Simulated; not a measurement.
## Ga started on a K site in cubic perovskite KTaO3, 40 atoms, charge +2

All numbers come from an electronic-structure code (PAW, plane waves, no spin–orbit coupling) at the single k point (¼, ¼, ¼) without its symmetry partners. The atoms were relaxed with PBEsol in a fixed cell; other functionals are single points on those atoms unless said otherwise. The valence top and gap of the host come from its small cell on a dense mesh, with the band extrema sought between the mesh points, lined up by the mean potential, PBEsol gap 2.13 eV, HSE06 gap 3.59 eV. The charge correction uses an assumed dielectric constant of 200.

Cell: a = 7.971 Å, b = 7.971 Å, c = 7.971 Å, α = 90.00°, β = 90.00°, γ = 90.00°.

Nearest atoms after relaxation, from the placed atom (for vacancies from the middle of the vacant sites): O at 1.91 Å, O at 1.91 Å, O at 1.91 Å, O at 1.91 Å, K at 2.98 Å, Ta at 3.00 Å, Ta at 3.01 Å, Ta at 3.01 Å.

Chemical potentials μ are those of reference phases of the elements at zero temperature by the same functional (the usual solids, diamond for C, grey Sn, and the molecules H2, N2, O2, F2, Cl2, Br2 and S8).

```tsv
functional	E(defect) − E(host) − Σ nμ + q·E_VBM (eV)	monopole (eV)	alignment (eV)	formation energy at E_F = VBM (eV)	moment (μB)	wall time, shared host
PBEsol	0.16	0.05	0.04	0.25	0 (no spin)	50 s on 7 threads of Neoverse-V2 (relaxation)
HSE06	-2.08	0.05	0.07	-1.96	0 (no spin)	79 s on 7 threads of Neoverse-V2
```

(1) How does the monopole term follow by hand for this cubic cell?

HSE06 one-electron levels near the gap (the ten most localised at most), from the host's valence top, not corrected for the charge's images:

| level (eV) | spin | filling | atoms sharing it | element of the atom with most weight |
| --- | --- | --- | --- | --- |
| 0.08 | both | 2.00 | 8.5 | O |
| 3.81 | both | 0.00 | 6.8 | Ga |

All elements are taken at their own reference at once; growth conditions shift these energies, within the limits that competing phases set.

The ideal cubic host may itself distort, and that gain is in these energies.

One k point and a cell of this size can leave errors of several tenths of an eV in such numbers.

Answers

(1) q²·α·e²/(4πε₀)/(2εL) with the Madelung constant α = 2.837 and e²/4πε₀ = 14.40 eV·Å: 4 × 2.837 × 14.40 / (2 × 200 × 7.971) = 0.05 eV.
